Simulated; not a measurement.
BN as a honeycomb monolayer, relaxed with r2SCAN: 8 runs, each a construction of maximally localised Wannier functions. The sheet's in-plane cell has a = 2.500 Å, b = 2.500 Å (γ = 120.0°), and its outermost atoms lie 0.00 Å apart along the normal. B has 3 N at 1.44 Å; N has 3 B at 1.44 Å. These are computed values for a non-magnetic cell that may be hypothetical; none is a measurement.

```
CELL_PARAMETERS angstrom
2.50007 0.00000 0.00000
-1.25003 2.16512 0.00000
0.00000 0.00000 24.60000
ATOMIC_POSITIONS crystal
B 0.33333 0.66667 0.33333
N 0.66667 0.33333 0.33333
```
Two periodic directions, a and b.

Windows count from the top of the filled bands; a dash means that no such window was set (without an outer window there is no disentanglement). Rows marked drawn have settings drawn at random (some not listed).

| functional | SCF mesh | trial orbitals | functions | mesh | window (eV) | frozen (eV) | settings | Ω total (Å²) | Ω invariant (Å²) | largest spread (Å²) | least projectability | interpolation miss of the model's filled bands (eV, to the nearest computed level) |
| --- | --- | --- | --- | --- | --- | --- | --- | --- | --- | --- | --- | --- |
| PBE | 9×9×1 | N s, N p | 4 | 9×9×1 | – | – | chosen | 3.10 | 2.58 | 1.27 | 0.87 | 0.007 |
| PBE | 9×9×1 | N s, N p | 4 | 6×6×1 | – | – | chosen | 3.01 | 2.49 | 1.22 | 0.87 | 0.048 |
| PBE | 9×9×1 | N s, N p | 4 | 12×12×1 | – | – | chosen | 3.14 | 2.61 | 1.29 | 0.87 | 0.001 |
| r2SCAN | 9×9×1 | N s, N p | 4 | 9×9×1 | – | – | chosen | 3.05 | 2.53 | 1.22 | 0.88 | 0.006 |
| PBE+SOC | 9×9×1 | N s, N p | 8 | 9×9×1 | – | – | chosen | 6.21 | 5.16 | 1.27 | 0.87 | – |
| PBE+SOC | 9×9×1 | N p | 6 | 9×9×1 | – | – | chosen | 6.84 | 6.61 | 1.36 | 0.71 | – |
| PBE | 9×9×1 | N s, N p | 4 | 9×9×1 | -21.8 to +17.3 | – | drawn | 2.17 | 1.78 | 0.64 | 0.88 | 2.586 |

Task: Estimate from these rows what the further settings give.

| functional | SCF mesh | trial orbitals | functions | mesh | window (eV) | frozen (eV) | settings |
| --- | --- | --- | --- | --- | --- | --- | --- |
| PBE | 9×9×1 | N p | 3 | 9×9×1 | – | – | chosen |

Result:

| functional | SCF mesh | trial orbitals | functions | mesh | window (eV) | frozen (eV) | settings | Ω total (Å²) | Ω invariant (Å²) | largest spread (Å²) | least projectability | interpolation miss of the model's filled bands (eV, to the nearest computed level) |
| --- | --- | --- | --- | --- | --- | --- | --- | --- | --- | --- | --- | --- |
| PBE | 9×9×1 | N p | 3 | 9×9×1 | – | – | chosen | 3.42 | 3.31 | 1.36 | 0.71 | 0.007 |

For N s, N p with PBE the spread goes 3.01 Å² (6×6×1), 3.10 Å² (9×9×1), 3.14 Å² (12×12×1): finite differences on a coarse mesh understate it.

Only the levels marked +SOC include spin-orbit coupling.

Run times: 8 timed runs behind this (inputs of 2 atoms) took 1.7 to 5.5 s of wall time each (median 2.8 s), on 4 threads of Intel Xeon Platinum 8259CL (Skylake/Cascade Lake). Launch command: `dft run input.yaml --threads 4 --pin off --max-ram 5529MiB --backend cpu --events-out ev --progress --plain --runs-dir out`. The hosts were shared, and the program was a development build.
